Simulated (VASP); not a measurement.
Ge48PH19, a slab with vacuum:

```
Ge H P
1.0
     8.00162    8.00162    0.00000
    -8.00162    8.00162    0.00000
     0.00000    0.00000   23.74190
Ge H P
48 19 1
Direct
  0.68521 0.31429 0.42056
  0.81239 0.68081 0.42057
  0.04960 0.95029 0.43633
  0.31897 0.18740 0.42066
  0.96828 0.53353 0.45560
  0.20692 0.79287 0.43477
  0.46601 0.03117 0.45574
  0.53353 0.46627 0.45672
  0.87617 0.38918 0.38627
  0.88033 0.87103 0.38350
  0.12876 0.11971 0.38357
  0.38782 0.37981 0.38705
  0.11113 0.62624 0.38600
  0.37354 0.88853 0.38592
  0.61062 0.12319 0.38654
  0.61997 0.61203 0.38705
  0.99798 0.25228 0.32887
  0.00174 0.74804 0.31802
  0.25226 0.99867 0.31806
  0.49893 0.25043 0.31868
  0.24844 0.50137 0.33053
  0.49868 0.75150 0.33047
  0.74773 0.00196 0.32892
  0.74989 0.50161 0.31855
  0.87334 0.12663 0.26740
  0.87557 0.62497 0.25979
  0.12441 0.87593 0.26017
  0.37550 0.12477 0.25983
  0.12678 0.37467 0.26776
  0.37294 0.62703 0.26835
  0.62541 0.87324 0.26775
  0.62317 0.37713 0.26029
  0.75049 0.24953 0.20363
  0.74828 0.75165 0.20339
  0.99686 0.00312 0.20394
  0.24840 0.25172 0.20342
  0.00278 0.49720 0.20392
  0.25120 0.74884 0.20354
  0.50284 0.99721 0.20393
  0.49578 0.50420 0.20407
  0.87500 0.37500 0.14487
  0.87500 0.87500 0.14487
  0.12500 0.12500 0.14487
  0.37500 0.37500 0.14487
  0.12500 0.62500 0.14487
  0.37500 0.87500 0.14487
  0.62500 0.12500 0.14487
  0.62500 0.62500 0.14487
  0.95102 0.29898 0.10530
  0.79898 0.45102 0.10530
  0.95102 0.79898 0.10530
  0.79898 0.95102 0.10530
  0.20102 0.04898 0.10530
  0.04898 0.20102 0.10530
  0.45102 0.29898 0.10530
  0.29898 0.45102 0.10530
  0.20102 0.54898 0.10530
  0.04898 0.70102 0.10530
  0.45102 0.79898 0.10530
  0.29898 0.95102 0.10530
  0.70102 0.04898 0.10530
  0.54898 0.20102 0.10530
  0.70102 0.54898 0.10530
  0.54898 0.70102 0.10530
  0.27726 0.86616 0.54340
  0.13665 0.74870 0.54729
  0.01369 0.98620 0.49722
  0.25665 0.74537 0.52829
```

The cell was built by a generator and needn't be a form met in nature.

Base run:

- Program: VASP 6.6.1
- Functional: PBE
- Potentials or basis: VASP PAW PBE potentials, release 64 (Ge_d, H, P)
- Cutoff: 400 eV
- k mesh: 1 × 1 × 1
- Occupations: gaussian, width 0.05 eV
- Spin: no spin polarisation

Its results: band gap on the k mesh 0.43 eV, direct; largest force 0.274 eV/Å.

Q: The run is repeated on the same cell with these changes: functional from PBE to LDA; potentials or basis from VASP PAW PBE potentials, release 64 (Ge_d, H, P) to VASP PAW LDA potentials, release 64 (Ge_d, H, P). What comes out?

A: Band gap on the k mesh 0.37 eV, direct; largest force 0.491 eV/Å.

A k mesh can miss the band edges.

Not every run made on this cell is shown here.

Wall-clock times with 68 atoms in the input: LDA single point, 2.5 min; PBE single point, 2.9 min. They ran on 8 MPI ranks of AMD EPYC 9R45 (Zen 5). Launch command: `mpirun -np 8 vasp_gam > vasp.out`. Each time covers all that its run computed. The hosts were shared with other jobs, which can slow a run.
